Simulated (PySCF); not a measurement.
OSi, in a box:

```xyz
2
Lattice="11.0000 0.0000 0.0000 0.0000 10.0000 0.0000 0.0000 0.0000 10.0000" Properties=species:S:1:pos:R:3 pbc="T T T"
O     4.8723    5.2525    4.7100
Si    6.1537    4.7895    5.3580
```

Base run:

| Item | Value |
| --- | --- |
| Program | PySCF 2.14.0 |
| Functional | PBE |
| Potentials or basis | pob-tzvp-rev2 (all-electron) |
| k mesh | 1 × 1 × 1 |
| Occupations | fixed |
| Spin | no spin polarisation |

Its results: gap between the frontier levels 4.77 eV.

Question: The run is repeated on the same cell with these changes: functional from PBE to CAM-B3LYP. What comes out?

Answer: Gap between the frontier levels 9.75 eV.

CAM-B3LYP gives the wider gap, since exact exchange removes part of the self-interaction.

Caveats: this is a molecule in a periodic box at the Γ point, so its band gap is the HOMO-LUMO gap; the basis of atomic orbitals isn't converged, which shifts pressures, moduli and gaps.

Of two timed runs behind this (inputs of 2 atoms), the shorter took 10 s of wall time and the longer 20 s, on 2 threads of Intel Xeon at 2.7 GHz. The hosts were shared, so the times are rough.
